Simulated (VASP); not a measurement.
# From VASP inputs to the unnamed code: GeSe2 (strained 1T (CdI2) bulk)

INCAR

```
LREAL = .FALSE.
NSW = 0
ISIF = 2
NELM = 120
NBANDS = 20
LASPH = .TRUE.
IBRION = -1
LCHARG = .FALSE.
ENCUT = 520
ISMEAR = -1
GGA = PE
LWAVE = .FALSE.
EDIFF = 1E-7
PREC = Accurate
SIGMA = 0.02
```

KPOINTS

```
KPOINTS created by Atomic Simulation Environment
0
Gamma
12 12 4
0 0 0
```

KPOINTS_OPT

```
special points
8
Reciprocal
0.0000000000 0.0000000000 0.0000000000 1
0.5000000000 0.0000000000 0.0000000000 1
0.3333333333 0.3333333333 0.0000000000 1
0.0000000000 0.0000000000 0.5000000000 1
0.5000000000 0.0000000000 0.5000000000 1
0.3333333333 0.3333333333 0.5000000000 1
0.1500000000 0.0000000000 0.0000000000 1
0.5000000000 0.0000000000 0.3500000000 1
```

POSCAR

```
Ge Se
 1.0000000000000000
     3.4479089609000000    0.0000000000276608    0.0000000000000000
    -1.7239544804750000    3.1162353893861696    0.0000000000000000
     0.0000000000000000    0.0000000000000000    6.1461565838999999
 Ge  Se
   1   2
Cartesian
  0.0000000000000000 -0.0000000000000000  0.0000000000000000
 -0.0000000000165876  2.0676075021633946  1.5095954536596374
  1.7239544804415883  1.0486278872504358  4.6365611302403629
```

VASP ran with the recommended PBE PAW datasets (26 valence electrons in the cell).

Problem. Translate these files to an unnamed-code input.

Solution. 

```yaml
crystal:
  lattice:
    - [3.4479089609, 0.0, 0.0]
    - [-1.7239544805, 3.1162353894, 0.0]
    - [0.0, 0.0, 6.1461565839]
  atoms:
    - { symbol: Ge, position: [0.0, 0.0, 0.0] }
    - { symbol: Se, position: [0.3317476448, 0.6634952896, 0.2456161722] }
    - { symbol: Se, position: [0.6682523552, 0.3365047104, 0.7543838278] }
kpoints:
  mp_grid: { grid: [12, 12, 4] }
  band_path:
    path:
      - [0.0, 0.0, 0.0]
      - [0.5, 0.0, 0.0]
      - [0.3333333333, 0.3333333333, 0.0]
      - [0.0, 0.0, 0.5]
      - [0.5, 0.0, 0.5]
      - [0.3333333333, 0.3333333333, 0.5]
      - [0.15, 0.0, 0.0]
      - [0.5, 0.0, 0.35]
    npoints: 1
hamiltonian:
  xc: pbe
scf:
  occupations: { method: fermi_dirac, width: 0.02 }
  n_extra_bands: 4
output:
  forces: true
  stress: true
  eigenvalues: true
```

Other inputs would serve too.

```csv
,VASP,unnamed code
gap between bands v and c,-0.58 eV (bands overlap: a metal),-0.58 eV (bands overlap: a metal)
least direct gap,0.43 eV,0.43 eV
pressure,6.0 GPa,5.8 GPa
largest force,0.34 eV/Å,0.32 eV/Å
```

The two codes use different PAW datasets and cutoffs. VASP's cell holds 26 valence electrons and the unnamed code's 46. The unnamed code's stress includes a Pulay correction; VASP's doesn't.

Timing: the PBE single point behind this (3 atoms in its input) took 4.7 min of wall time on one MPI rank of Intel Xeon Platinum 8488C. The command was `mpirun -np 1 vasp_std`. The host was shared with other jobs.
